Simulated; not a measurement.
**GaN: a single-point run**

Aim: a sound single-point run of GaN. The structure is shown as the input types it. The cell is built on a prototype (NiAs type) and needn't be the phase found in nature.

Program: an electronic-structure code. Level of theory: density functional or hybrid calculation with the settings of its input, plane waves (as first typed). These are calculated values, not measurements.

**1. The starting structure**

It takes space group P6_3/mmc (No. 194, hexagonal). The conventional cell has a = 2.967 Å, b = 2.967 Å, c = 5.033 Å, α = 90.00°, β = 90.00°, γ = 120.00°. Ga (site symmetry -3m) is surrounded by 6 N at 2.13 Å. N (site symmetry -6m2) has 6 Ga at 2.13 Å as nearest neighbours.

As a file:

```xyz
4
Lattice="2.9672 0.0000 0.0000 -1.4836 2.5697 0.0000 0.0000 0.0000 5.0329" Properties=species:S:1:pos:R:3 pbc="T T T"
Ga    0.0000    0.0000    0.0000
Ga    0.0000    0.0000    2.5165
N     0.0000    1.7131    1.2582
N     1.4836    0.8566    3.7747
```

**2. Running it**

File input.yaml:

```yaml
crystal:
  lattice:
    - [2.9672035378, 0.0, 0.0]
    - [-1.4836017689, 2.5696736419, 0.0]
    - [0.0, 0.0, 5.0329255193]
  atoms:
    - { symbol: Ga, position: [0.0, 0.0, 0.0] }
    - { symbol: Ga, position: [0.0, 0.0, 0.5] }
    - { symbol: "N", position: [0.3333333333, 0.6666666667, 0.25] }
    - { symbol: "N", position: [0.6666666667, 0.3333333333, 0.75] }
kpoints:
  mp_grid: { grid: [6, 6, 4] }
hamiltonian:
  xc: pbesol
scf:
  occupations: { method: fixed }
  n_extra_bands: 5
  max_iter: 83
output:
  forces: true
  stress: true
  eigenvalues: true
basis:
  ecutwfc: 160
```

Launch:

```console
dft run input.yaml --threads 4 --pin off --max-ram 3686MiB --backend cpu --events-out ev --progress --plain --runs-dir out
```

What happens when this is run?

This run ends as converged, with warnings (band overlap at count, cutoff below recommended, metallic iterate). It gives a pressure of 71 GPa, which is large; a structure far from rest gives such values too, whatever the setting.

The suspect setting: basis.ecutwfc is 160. The cutoff lies far under what these potentials need. The potentials' recommended cutoff is 420 eV.

To check: delete basis.ecutwfc (the default then holds).

Run times: of two timed runs behind this (inputs of 4 atoms), the shorter took 0.69 s of wall time and the longer 0.91 s, on 4 threads of Arm Neoverse N1. Among them: PBEsol single point, 0.91 s. The hosts were shared with other jobs. The program was a development build.
